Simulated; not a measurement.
System: LaGeRh (dumbbells prototype, strained and with displaced atoms), 3 atoms in the cell.

Level of theory: PBE, all-electron LAPW, point nucleus.

k-mesh 2×2×2 shifted by (0.5, 0.5, 0.5) steps; Fermi–Dirac smearing of 0.15 eV; no spin polarisation; no spin–orbit coupling.

```
La Rh Ge
1.0
    -3.59836   -0.12405    3.42433
    -0.02836    3.27324    3.27191
    -3.48710    3.31438   -0.01278
La Rh Ge
1 1 1
Direct
  0.74840 0.25686 0.02650
  0.20311 0.59782 0.43150
  0.30763 0.79862 0.70412
```

Q: Is the cell under compression or tension, and by how much?

A: The pressure is 3.90 GPa, so at these settings the cell is compressed and would expand.

Q: Which atom feels the largest force? Give all forces.

A: Rh2, 1.976 eV/Å.

| atom | Fx (eV/Å) | Fy (eV/Å) | Fz (eV/Å) |
| --- | --- | --- | --- |
| La1 | -1.347 | 0.793 | -0.400 |
| Rh2 | 1.567 | -1.127 | -0.424 |
| Ge3 | -0.220 | 0.334 | 0.825 |

The k-mesh is coarse, so these values belong to this mesh and can lie far from the converged ones. The elements were drawn onto a prototype; most such cells aren't known phases.
